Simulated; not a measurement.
Below is a relaxed structure of BeZn₅O₆. The cell was found from a structure generator's guess, not taken from experiment.

Computed with an electronic-structure code, DFT PBE, scalar-relativistic, plane waves, PAW. Cutoff 420 eV, Γ-centred mesh, Gaussian smearing, no spin polarisation.

```
CELL_PARAMETERS angstrom
2.13827 -6.47611 0.00000
2.13827 6.47611 0.00000
0.00000 0.00000 4.19624
ATOMIC_POSITIONS crystal
Be 0.00000 0.00000 0.00000
Zn 0.34180 0.65820 0.00000
Zn 0.65820 0.34180 0.00000
Zn 0.50000 0.50000 0.50000
Zn 0.83810 0.16190 0.50000
Zn 0.16190 0.83810 0.50000
O 0.32668 0.67332 0.50000
O 0.67332 0.32668 0.50000
O 0.00000 0.00000 0.50000
O 0.86204 0.13796 0.00000
O 0.13796 0.86204 0.00000
O 0.50000 0.50000 0.00000
```

The zero of energy is the elements' standard structures at the same level (O₂ as a molecule); no fitted shifts are applied.

(1) What space group does it have?

(2) How far does it lie from the elements in energy?

(3) Is it a metal?

Answers

(1) Cmmm (No. 65), with Be and Zn ordered on rock salt sites. Conventional cell: a = 4.277 Å, b = 12.952 Å, c = 4.196 Å. Be has 2 O at 1.79 Å and 4 O at 2.10–2.14 Å; Zn on a site of symmetry m2m has 5 O at 2.05–2.15 Å; around Zn on a site of symmetry mmm lie 6 O at 2.10–2.24 Å; O on a site of symmetry m2m is surrounded by 6 Zn at 2.11–2.24 Å; 4 more sites not described.

(2) −1.343 eV/atom. Whether it is stable depends on the other phases of the system, which aren't compared here.

(3) No, the gap on the 8×8×8 mesh is 0.75 eV.

The last run used an 8×8×8 mesh for its 12-atom cell and Gaussian smearing of 0.02 eV. Kohn–Sham gaps at this level usually fall short of measured ones. A structure relaxed within its symmetry needn't be a true minimum.

Wall-clock times with 12 atoms in the input, where recorded: PBE single point, 24 s; PBE cell relaxation (2 runs), 5.1 to 12 min each. They ran on one thread of Intel Xeon at 2.5 GHz (Skylake/Cascade Lake). Launch command: `dft run input.yaml --threads 1 --pin off --max-ram 2560MiB --backend cpu --events-out ev --progress --plain --runs-dir out`. The times give a sense of scale, and aren't a controlled comparison. The hosts were shared with other jobs. The program was a development build.
